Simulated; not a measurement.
Si3N: from a trial structure to a relaxed crystal

Computed with DFT PBE, scalar-relativistic, plane waves, PAW. Cutoff 420 eV, Γ-centred k mesh, Gaussian smearing, no spin polarisation in the final step.

Si3N was placed on the anti-AlF3 structure type (R-3c, No. 167), with N in place of Al, Si in place of F, at a guessed volume.

```xyz
8
Lattice="2.6869 1.5513 4.5218 -2.6869 1.5513 4.5218 0.0000 -3.1026 4.5218" Properties=species:S:1:pos:R:3 pbc="T T T"
Si   -0.3896   -1.5513    5.6523
Si    1.5383    0.4382    5.6523
Si   -1.1487    1.1131    5.6523
Si    0.3896    1.5513    7.9132
Si   -1.5383   -0.4382    7.9132
Si    1.1487   -1.1131    7.9132
N     0.0000    0.0000    6.7827
N     0.0000    0.0000    0.0000
```

Cell and atoms relax at zero pressure; the relaxation can't lower the symmetry of the start. After a coarse first stage the cell is made exact in the group found at 0.06 Å.

Energies over the elements count from the elements' standard structures at the same level (N₂ as a molecule), with no empirical corrections.

(1) Describe the relaxed structure.

(2) What are its volume, energy, density and gap?

## Answers

(1) It keeps R-3c (No. 167), but not the shape of the type it started on. Conventional cell: a = 5.296 Å, c = 11.971 Å. Around Si lie 2 N at 2.16 Å, 4 Si at 2.54–2.59 Å and 4 Si at 2.76 Å; N is coordinated by 6 Si at 2.16 Å.

Space group R-3c:H (No. 167). a = 5.296 Å, b = 5.296 Å, c = 11.971 Å, α = 90.00°, β = 90.00°, γ = 120.00°
```json
{"atom": "Si", "site": "18e", "symmetry": ".2", "x": "0.9496", "y": "0.3333", "z": "0.0833"}
{"atom": "N", "site": "6b", "symmetry": "-3.", "x": "0.3333", "y": "0.6667", "z": "0.1667"}
```

(2) The volume per atom is 12.12 Å³, the density is 3.37 g/cm³ and the energy over the elements is 0.65 eV/atom. The gap on the 12×12×12 mesh is 0 eV (a metal).

The final run used a 12×12×12 mesh on its 8-atom cell and 0.10 eV smearing. The k mesh leaves about 4 meV/atom of noise in metals. A structure relaxed within its symmetry needn't be a true minimum. The steps took roughly 3 core-minutes in all.